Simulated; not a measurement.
A relaxation of cell and atoms of an ordered 8-atom cell of Sc3InN4 on the wurtzite lattice (Imm2) with the program, at the level r2SCAN. It starts from the PBE minimum.

```yaml
crystal:
  lattice:
    - [5.5763470434, -1.8692903294, -0.7121705224]
    - [5.5763470434, 1.8692903294, -0.7121705224]
    - [-3.0376927555, 0.0, 5.7279125656]
  atoms:
    - { symbol: In, position: [1.0312449716, 1.0312449716, 0.3672432994] }
    - { symbol: Sc, position: [0.2814571662, 0.2814571662, 0.9478877917] }
    - { symbol: "N", position: [0.7716838555, 0.7716838555, 0.1044736969] }
    - { symbol: "N", position: [0.0312444774, 0.0312444774, 0.7042965832] }
    - { symbol: Sc, position: [0.5312569773, 0.5312569773, 0.8632322375] }
    - { symbol: Sc, position: [0.7810471939, 0.7810471939, 0.4474850018] }
    - { symbol: "N", position: [0.290813963, 0.290813963, 0.6236119327] }
    - { symbol: "N", position: [0.5312513951, 0.5312513951, 0.1917694569] }
kpoints:
  mp_grid: { grid: [6, 6, 6] }
hamiltonian:
  xc: r2scan
scf:
  occupations: { method: fermi_dirac, width: 0.02 }
relax:
  f_tol: 0.005
  cell: {}
output:
  write_density: true
  write_potential: true
  elf: true
  volumetric_format: npy
```

The trajectory has 5 recorded frames, each with fractional positions and then forces in eV/Å along x, y and z. Some frames, the last among them, repeat a geometry solved again on a basis re-selected at its cell; pressure is positive in compression.

Step 1: energy 0.0 meV/atom from step 1, largest force component 0.130 eV/Å, pressure -2.40 GPa; a = 5.924 Å, b = 5.924 Å, c = 6.484 Å, α = 123.18°, β = 123.18°, γ = 36.79°
```
In 0.0312 0.0312 0.3672     0.008   0.000  -0.013
Sc 0.2815 0.2815 0.9479    -0.002   0.000   0.000
N  0.7717 0.7717 0.1045     0.122   0.000   0.068
N  0.0312 0.0312 0.7043     0.069   0.000  -0.130
Sc 0.5313 0.5313 0.8632    -0.006   0.000   0.009
Sc 0.7810 0.7810 0.4475     0.001   0.000   0.002
N  0.2908 0.2908 0.6236    -0.125   0.000  -0.063
N  0.5313 0.5313 0.1918    -0.068   0.000   0.127
```

Step 2: energy -1.9 meV/atom from step 1, largest force component 0.069 eV/Å, pressure +0.41 GPa; a = 5.886 Å, b = 5.886 Å, c = 6.451 Å, α = 123.23°, β = 123.23°, γ = 36.84°
```
In 0.0312 0.0312 0.3668    -0.001   0.000   0.001
Sc 0.2816 0.2816 0.9481     0.002   0.000  -0.002
N  0.7731 0.7731 0.1060    -0.040   0.000  -0.019
N  0.0312 0.0312 0.7028    -0.037   0.000   0.069
Sc 0.5313 0.5313 0.8634     0.003   0.000  -0.005
Sc 0.7809 0.7809 0.4475     0.001   0.000  -0.003
N  0.2894 0.2894 0.6223     0.039   0.000   0.022
N  0.5313 0.5313 0.1930     0.033   0.000  -0.063
```

Step 3: energy -2.0 meV/atom from step 1, largest force component 0.005 eV/Å, pressure -0.01 GPa; a = 5.892 Å, b = 5.892 Å, c = 6.456 Å, α = 123.22°, β = 123.22°, γ = 36.82°
```
In 0.0312 0.0312 0.3670     0.002   0.000  -0.004
Sc 0.2815 0.2815 0.9480     0.004   0.000   0.001
N  0.7728 0.7728 0.1057     0.005   0.000   0.003
N  0.0312 0.0312 0.7033    -0.001   0.000   0.003
Sc 0.5313 0.5313 0.8634    -0.003   0.000   0.005
Sc 0.7810 0.7810 0.4475    -0.003   0.000  -0.002
N  0.2897 0.2897 0.6226    -0.005   0.000  -0.002
N  0.5312 0.5312 0.1925     0.002   0.000  -0.003
```

Step 4: energy -2.0 meV/atom from step 1, largest force component 0.003 eV/Å, pressure 0.00 GPa; a = 5.892 Å, b = 5.892 Å, c = 6.456 Å, α = 123.22°, β = 123.22°, γ = 36.82°
```
In 0.0312 0.0312 0.3669     0.000   0.000   0.001
Sc 0.2816 0.2816 0.9480    -0.001   0.000   0.000
N  0.7728 0.7728 0.1057     0.002   0.000   0.002
N  0.0312 0.0312 0.7033    -0.001   0.000   0.002
Sc 0.5313 0.5313 0.8634     0.001   0.000  -0.001
Sc 0.7809 0.7809 0.4474     0.001   0.000   0.000
N  0.2897 0.2897 0.6226    -0.003   0.000  -0.001
N  0.5313 0.5313 0.1925     0.001   0.000  -0.003
```

Step 5: energy -1.9 meV/atom from step 1, largest force component 0.003 eV/Å, pressure 0.00 GPa; a = 5.892 Å, b = 5.892 Å, c = 6.456 Å, α = 123.22°, β = 123.22°, γ = 36.82°
```
In 0.0312 0.0312 0.3669     0.000   0.000   0.001
Sc 0.2816 0.2816 0.9480    -0.001   0.000   0.000
N  0.7728 0.7728 0.1057     0.002   0.000   0.002
N  0.0312 0.0312 0.7033    -0.001   0.000   0.002
Sc 0.5313 0.5313 0.8634     0.001   0.000  -0.001
Sc 0.7809 0.7809 0.4474     0.001   0.000   0.000
N  0.2897 0.2897 0.6226    -0.003   0.000  -0.001
N  0.5313 0.5313 0.1925     0.001   0.000  -0.003
```

In 4 steps the volume changed by -1.5 %; between the first SCF and the last, each on a basis chosen for its cell, the energy fell by 1.9 meV an atom. At the end: space group Imm2 (No. 44), orthorhombic; a = 3.722 Å, b = 9.128 Å, c = 6.456 Å in the conventional setting, 13.71 Å³ an atom. Around In lie 5 N at 2.17–2.36 Å; around Sc lie 5 N at 2.15–2.29 Å; around N lie 4 Sc at 2.15–2.21 Å and 1 In at 2.36 Å; around N lie 4 Sc at 2.13–2.29 Å and 1 In at 2.17 Å; around Sc lie 5 N at 2.12–2.21 Å; around N lie 3 Sc at 2.12–2.28 Å and 2 In at 2.18 Å.

Command: `dft run input.yaml --threads 4 --pin off --max-ram 6451MiB --backend cpu --events-out ev --progress --plain --runs-dir out`. Wall time 56 s on 4 threads of Arm Neoverse V2, on a shared host; peak host memory 0.96 GiB.

Computed, not measured; no magnetism was allowed, and whether the structure is a known phase isn't checked.
